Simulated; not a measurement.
## Ta2O5: ¹⁸¹Ta nuclear quadrupole resonance

Cell: a structure deposited in the COD whose atoms were relaxed with PBE, the cell held.

Space group C2/c (No. 15); a = 12.7853, b = 4.8537, c = 5.5276 Å, β = 104.26°.

```
site  Wyckoff  site symmetry       x       y       z
  Ta       8f              1  0.6396  0.7455  0.2629
  O5       4e              2  0.5000  0.5941  0.2500
  O7       8f              1  0.3918  0.0571  0.0314
 O11       8f              1  0.7947  0.9272  0.3719
```

One atom of each set is listed; the run and its k-mesh use a cell of 14 atoms with edges of 6.84, 6.84, 5.53 Å.

All values are calculated (DFT, r2SCAN, plane waves and PAW (field gradients read without the response of the frozen cores, which leaves them typically 4 to 6 % off), scalar-relativistic, 500 eV cutoff, Γ-centred 5×5×4 k-points, Fermi–Dirac smearing 0.02 eV), not measured.

¹⁸¹Ta: I = 7/2, Q = 3170 mb (year-2017 value). Static lattice, zero field.

Question: The simulated lines lie at 101.8, 105.7, 160.8, 207.5 MHz. What are |C_Q|, η and |V_zz| at Ta?

Answer: For I = 7/2 and η = 0 the lines are |C_Q|/14 times 1, 2 and 3; η shifts the lowest up most. At large η the states mix, and weaker lines appear at sums of the main ones; lines under 5 % of the strongest are left out. Here |C_Q| = 782 MHz, η = 0.62 and |V_zz| = 10.20 × 10²¹ V/m². The calculation gives V_zz positive; the lines don't show the sign. The site has 6 O at 1.84–2.16 Å.

Without spin–orbit coupling the gradients at and beside Ta can be off by some per cent, at some sites by more. The database positions were far from equilibrium, so the relaxed structure may not be the compound's real one.

The run behind this (14 atoms in its input) needed 18 s on one thread of AMD EPYC 9R45 (Zen 5), with a peak memory of 1.1 GiB. The command was `dft run input.yaml --threads 1 --pin off --max-ram 3072MiB --backend cpu --events-out ev --progress --plain --runs-dir out`. The host was shared, and the program was a development build.
